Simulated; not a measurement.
## CaMg2As2, a known structure type with other elements, at an estimated volume

```yaml
crystal:
  lattice:
    - [4.46085, 0.00000, 0.00000]
    - [-2.23042, 3.86321, 0.00000]
    - [0.00000, 0.00000, 7.43158]
  atoms:
    - { symbol: Mg, position: [0.33330, 0.66670, 0.62860] }
    - { symbol: Mg, position: [0.66670, 0.33330, 0.37140] }
    - { symbol: As, position: [0.33330, 0.66670, 0.25710] }
    - { symbol: As, position: [0.66670, 0.33330, 0.74290] }
    - { symbol: Ca, position: [0.00000, 0.00000, 0.00000] }
```

Method: r2SCAN, no spin polarisation; PAW, plane waves to 500 eV, 7×7×4 Γ-centred mesh, fermi-dirac occupations (width 0.1 eV), atoms fixed.

Charges: Bader charges in e: Ca +1.50, Mg +1.59, As -2.34. In the mean Mg gives up most and As takes most.
Contacts: Mg–As at 2.71 Å: least valence density 0.18 e/Å³ and ELF 0.13 there, a closed-shell (ionic or weak) contact. Ca–As at 3.21 Å: least valence density 0.11 e/Å³ and ELF 0.07 there, a closed-shell (ionic or weak) contact. Ca–Mg at 3.77 Å: least valence density 0.05 e/Å³ and ELF 0.04 there, a closed-shell (ionic or weak) contact. These are pseudo-fields; inside the PAW spheres they differ from the all-electron ones.
Formation energy: -1.10 eV an atom against the elements' usual phases (free molecules for gases, crystals otherwise, with no correction for O₂ or N₂), so it is bound against them; other compounds may still compete. Relaxing would lower it.
Forces: The largest is on Mg1 (and as large on other atoms): 0.14 eV/Å, components (0.00, 0.00, 0.14). It makes 72° with the line to a nearest neighbour, As4 at 2.71 Å.
Electronic structure: The gap is 1.83 eV, indirect (the least direct gap found is 1.93 eV). A semilocal functional usually gives too small a gap.

Origin: a known structure type with other elements, at an estimated volume, so it need not be a known compound.

Run time: the run behind this (5 atoms in its input) took 91 s of wall time on one thread (processor not recorded). The program was a development build.
